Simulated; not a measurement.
# ThPb3: the cost of one run

Program: an electronic-structure code. Level of theory: DFT r²SCAN + D3(BJ)-ATM, scalar-relativistic, plane waves, PAW. These are calculated values, not measurements.

### 1 Starting point

It takes space group Pm-3m (No. 221, cubic). The conventional cell has a = 4.855 Å, b = 4.855 Å, c = 4.855 Å, α = 90.00°, β = 90.00°, γ = 90.00°. Th (site symmetry m-3m) has 12 Pb at 3.43 Å as nearest neighbours. Pb (site symmetry 4/mmm) is surrounded by 4 Th at 3.43 Å and 8 Pb at 3.43 Å.

Coordinates:

```
Th Pb
1.0
     4.85500    0.00000    0.00000
     0.00000    4.85500    0.00000
     0.00000    0.00000    4.85500
Th Pb
1 3
Direct
  0.00000 0.00000 0.00000
  0.00000 0.50000 0.50000
  0.50000 0.50000 0.00000
  0.50000 0.00000 0.50000
```

An earlier run on this cell at PBE gave 2.52 GPa at 28.609 Å³/atom (6×6×6 mesh), metallic.

### 2 At the given cell

File input.yaml:

```yaml
crystal:
  lattice:
    - [4.8549982128, 0.0, 0.0]
    - [0.0, 4.8549982128, 0.0]
    - [0.0, 0.0, 4.8549982128]
  atoms:
    - { symbol: Th, position: [0.0, 0.0, 0.0] }
    - { symbol: Pb, position: [0.0, 0.5, 0.5] }
    - { symbol: Pb, position: [0.5, 0.5, 0.0] }
    - { symbol: Pb, position: [0.5, 0.0, 0.5] }
basis:
  ecutwfc: 500
  ecutrho_ratio: 4
kpoints:
  mp_grid: { grid: [6, 6, 6] }
hamiltonian:
  xc: r2scan
  dispersion: d3bjatm
scf:
  occupations: { method: gaussian, width: 0.05 }
output:
  forces: true
  stress: true
  eigenvalues: true
```

Command:

```console
$ dft run input.yaml --threads 4 --pin off --max-ram 6144MiB --backend cpu --events-out ev --progress --plain --runs-dir out
```

**Question.** How long does this run take on 4 threads of Arm Neoverse V1, shared host, and how much memory does it need?

About 3.6 s, with a peak of 0.69 GiB.
